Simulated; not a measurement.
K₃Sb, one cell by several methods

```
Sb K
1.0
     0.00000    4.27529    4.27529
     4.27529    0.00000    4.27529
     4.27529    4.27529    0.00000
Sb K
1 3
Direct
  0.00000 0.00000 0.00000
  0.50000 0.50000 0.50000
  0.25000 0.25000 0.25000
  0.75000 0.75000 0.75000
```

Atoms are numbered in the order listed.

The structure comes from a relaxation in the same program, started in the D03 type, and has space group Fm-3m. Whether it is a known phase or the ground state wasn't checked.

Spin–orbit coupling is left out, though it moves levels of the heavy atoms by tenths of an eV or more.

Methods: DFT, PBE, PAW with the program's default frozen-core files, scalar-relativistic; DFT, PBE, all-electron PAW with datasets made for the crystal, scalar-relativistic; DFT, PBE, all-electron LAPW, scalar-relativistic.

For PAW: a Γ-centred 7×7×7 k mesh, Fermi–Dirac smearing of 0.08 eV, cutoff 420 eV, no spin polarisation. The crystal-made all-electron datasets (AE datasets) take a cutoff of 240 eV at this cell. LAPW targets a basis error of 1 meV/atom. The runs share mesh, smearing and spin set-up. Plane-wave (PAW) pressures include the program's estimate of the Pulay term.

Stress and pressure are positive in compression.

Levels count from the top of the valence band.

```csv
quantity,PAW,AE datasets,LAPW
pressure (GPa),0.03,0.03,0.03
band gap (eV),0.679,0.679,0.679
highest filled level at L (eV),-0.100,-0.100,-0.100
lowest empty level at L (eV),2.391,2.392,2.392
highest filled level at Γ (eV),0.000,0.000,0.000
lowest empty level at Γ (eV),0.679,0.679,0.679
```

Timing: 3 timed runs behind this (inputs of 4 atoms) took 25 to 29 s of wall time each, on one thread (processor not recorded). The program was a development build.
